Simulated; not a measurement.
Geometry optimisation: input, command and trajectory.

```yaml
crystal:
  lattice:
    - [4.7130537113, 0.0, 0.0]
    - [0.0, 4.7130537113, 0.0]
    - [0.0, 0.0, 4.7130537113]
  atoms:
    - { symbol: Ge, position: [0.5, 0.0, 0.0] }
    - { symbol: Ge, position: [0.0, 0.5, 0.0] }
    - { symbol: Ge, position: [0.0, 0.0, 0.5] }
    - { symbol: Br, position: [0.0, 0.0, 0.0] }
basis:
  ecutwfc: 420
kpoints:
  mp_grid: { grid: [4, 4, 4] }
hamiltonian:
  xc: pbe
scf:
  occupations: { method: gaussian, width: 0.1 }
  lower_state_search: "off"
output:
  forces: true
  stress: true
  eigenvalues: true
relax:
  adjacent_minimum: "off"
  f_tol: 0.04
  max_steps: 70
  cell: { stress_tol: 0.4 }
```

```bash
dft run input.yaml --threads 1 --pin off --max-ram 2560MiB --backend cpu --events-out ev --progress --plain --runs-dir out
```

All numbers below come from DFT PBE, scalar-relativistic, plane waves, PAW.

Of 8 frames 7 are shown, positions in Å and forces in eV/Å; the SCF threshold varies from step to step. Steps run on the plane waves of an earlier cell, with a Pulay correction in the pressure. The basis is chosen afresh for the last frame, the zero of the energies, and at times for earlier ones too; energy and pressure step there, also at an unchanged geometry. Here that happened at step 6 (-17 meV/atom, 0.9 GPa); the frames before carry an error of that size.

```xyz
4
Lattice="4.7131 0.0000 0.0000 0.0000 4.7131 0.0000 0.0000 0.0000 4.7131" Properties=species:S:1:pos:R:3:forces:R:3 pbc="T T T" step=1 free_energy_over_end_meV_per_atom=583.48 pressure_GPa=21.33
Ge    2.3565    0.0000    0.0000    0.0000    0.0000    0.0000
Ge    0.0000    2.3565    0.0000    0.0000    0.0000    0.0000
Ge    0.0000    0.0000    2.3565    0.0000    0.0000    0.0000
Br    0.0000    0.0000    0.0000    0.0000    0.0000    0.0000
4
Lattice="4.9428 0.0000 0.0000 0.0000 4.9428 0.0000 0.0000 0.0000 4.9428" Properties=species:S:1:pos:R:3:forces:R:3 pbc="T T T" step=2 free_energy_over_end_meV_per_atom=206.18 pressure_GPa=9.90
Ge    2.4714    0.0000    0.0000    0.0000    0.0000    0.0000
Ge    0.0000    2.4714    0.0000    0.0000    0.0000    0.0000
Ge    0.0000    0.0000    2.4714    0.0000    0.0000    0.0000
Br    0.0000    0.0000    0.0000    0.0000    0.0000    0.0000
4
Lattice="5.1726 0.0000 0.0000 0.0000 5.1726 0.0000 0.0000 0.0000 5.1726" Properties=species:S:1:pos:R:3:forces:R:3 pbc="T T T" step=3 free_energy_over_end_meV_per_atom=41.10 pressure_GPa=2.78
Ge    2.5863    0.0000    0.0000    0.0000    0.0000    0.0000
Ge    0.0000    2.5863    0.0000    0.0000    0.0000    0.0000
Ge    0.0000    0.0000    2.5863    0.0000    0.0000    0.0000
Br    0.0000    0.0000    0.0000    0.0000    0.0000    0.0000
4
Lattice="5.2746 0.0000 0.0000 0.0000 5.2746 0.0000 0.0000 0.0000 5.2746" Properties=species:S:1:pos:R:3:forces:R:3 pbc="T T T" step=4 free_energy_over_end_meV_per_atom=20.90 pressure_GPa=0.43
Ge    2.6373    0.0000    0.0000    0.0000    0.0000    0.0000
Ge    0.0000    2.6373    0.0000    0.0000    0.0000    0.0000
Ge    0.0000    0.0000    2.6373    0.0000    0.0000    0.0000
Br    0.0000    0.0000    0.0000    0.0000    0.0000    0.0000
4
Lattice="5.2956 0.0000 0.0000 0.0000 5.2956 0.0000 0.0000 0.0000 5.2956" Properties=species:S:1:pos:R:3:forces:R:3 pbc="T T T" step=5 free_energy_over_end_meV_per_atom=20.38 pressure_GPa=-0.01
Ge    2.6478    0.0000    0.0000    0.0000    0.0000    0.0000
Ge    0.0000    2.6478    0.0000    0.0000    0.0000    0.0000
Ge    0.0000    0.0000    2.6478    0.0000    0.0000    0.0000
Br    0.0000    0.0000    0.0000    0.0000    0.0000    0.0000
4
Lattice="5.2956 0.0000 0.0000 0.0000 5.2956 0.0000 0.0000 0.0000 5.2956" Properties=species:S:1:pos:R:3:forces:R:3 pbc="T T T" step=6 free_energy_over_end_meV_per_atom=3.49 pressure_GPa=0.91
Ge    2.6478    0.0000    0.0000    0.0000    0.0000    0.0000
Ge    0.0000    2.6478    0.0000    0.0000    0.0000    0.0000
Ge    0.0000    0.0000    2.6478    0.0000    0.0000    0.0000
Br    0.0000    0.0000    0.0000    0.0000    0.0000    0.0000
4
Lattice="5.3395 0.0000 0.0000 0.0000 5.3395 0.0000 0.0000 0.0000 5.3395" Properties=species:S:1:pos:R:3:forces:R:3 pbc="T T T" step=8 free_energy_over_end_meV_per_atom=0.00 pressure_GPa=0.31
Ge    2.6697    0.0000    0.0000    0.0000    0.0000    0.0000
Ge    0.0000    2.6697    0.0000    0.0000    0.0000    0.0000
Ge    0.0000    0.0000    2.6697    0.0000    0.0000    0.0000
Br    0.0000    0.0000    0.0000    0.0000    0.0000    0.0000
```

The start puts this composition into another compound's structure type, which needn't suit it. The cell swells from 26.2 to 38.1 Å³ an atom, so the end can be far from any stable crystal. At the end the space group is Pm-3m (tolerance 0.05 Å).

It took 20 s on 1 thread of Arm Neoverse V1, with other jobs on the host, peak memory 0.37 GiB.

The k mesh is coarse. Spin polarisation was left out, and a magnetic state may lie lower.